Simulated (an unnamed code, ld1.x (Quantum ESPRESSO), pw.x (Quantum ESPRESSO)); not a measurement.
Equation-of-state test of one ultrasoft potential (Ru (Z = 44))

Ru (Z = 44), ultrasoft, made with ld1.x (Quantum ESPRESSO) 7.5 (PBEsol, scalar-relativistic). Core [Ar] 3d10, reference 4s2 4p6 4d7 5s1 5p0. Waves: 4s (bound): rcut 1.45, rcutus 1.75 bohr; 5s (bound): rcut 1.45, rcutus 1.75 bohr; 4p (bound): rcut 1.75, rcutus 2.10 bohr; 5p (bound, empty): rcut 1.75, rcutus 2.10 bohr; 4d (bound): rcut 1.00, rcutus 1.35 bohr; 4d channel at 0.35 Ry: rcut 1.00, rcutus 1.35 bohr. Local part: all-electron potential smoothed inside 1.30 bohr (lloc = -1). Core correction: none. Augmentation charge: PSQ, inside the norm-conserving radii.

Crystal test: fcc Ru in pw.x 7.5, no spin, 15³ k-points, Fermi–Dirac smearing 0.01 Ry, cutoffs 120/900 Ry. The lattice is a test structure that the element need not adopt, and mesh and smearing are coarse.

pw.x input:

```
&control
  calculation='scf', prefix='x', pseudo_dir='./', outdir='./tmp', tstress=.true., disk_io='none'
/
&system
  ibrav=0, nat=1, ntyp=1, ecutwfc=120, ecutrho=900, nbnd=16,
  occupations='smearing', smearing='fd', degauss=0.01
/
&electrons
  conv_thr=1e-09, mixing_beta=0.4, electron_maxstep=70
/
ATOMIC_SPECIES
Ru 1.0 Ru.UPF
CELL_PARAMETERS angstrom
  0.00000000 1.88285593 1.88285593
  1.88285593 0.00000000 1.88285593
  1.88285593 1.88285593 0.00000000
ATOMIC_POSITIONS crystal
Ru 0.0000 0.0000 0.0000
K_POINTS automatic
15 15 15 0 0 0
```

```bash
pw.x < Ru.scf.in > Ru.scf.out
```

Q: How does the run end?

A: Failed (cdiaghg: S matrix not positive definite). The atomic test gives a lowest overlap eigenvalue of -0.45 in the p channel. The ghost test of this file was not conclusive. Its overlap operator is not positive definite. Atomic configuration tests: test run stopped at test 7 of 7 (negative rho). The log shows:

```
Message from routine setup:
     using ibrav=0 with symmetry is DISCOURAGED, use correct ibrav instead
     lattice parameter (alat)  =       5.0319  a.u.
     unit-cell volume          =      90.0903 (a.u.)^3
     number of electrons       =        16.00
     number of Kohn-Sham states=           16
     kinetic-energy cutoff     =     120.0000  Ry
     charge density cutoff     =     900.0000  Ry
     scf convergence threshold =      1.0E-09
     Exchange-correlation= PBESOL
     number of k points=   120  Fermi-Dirac smearing, width (Ry)=  0.0100
     Error in routine cdiaghg (27):
     S matrix not positive definite
```
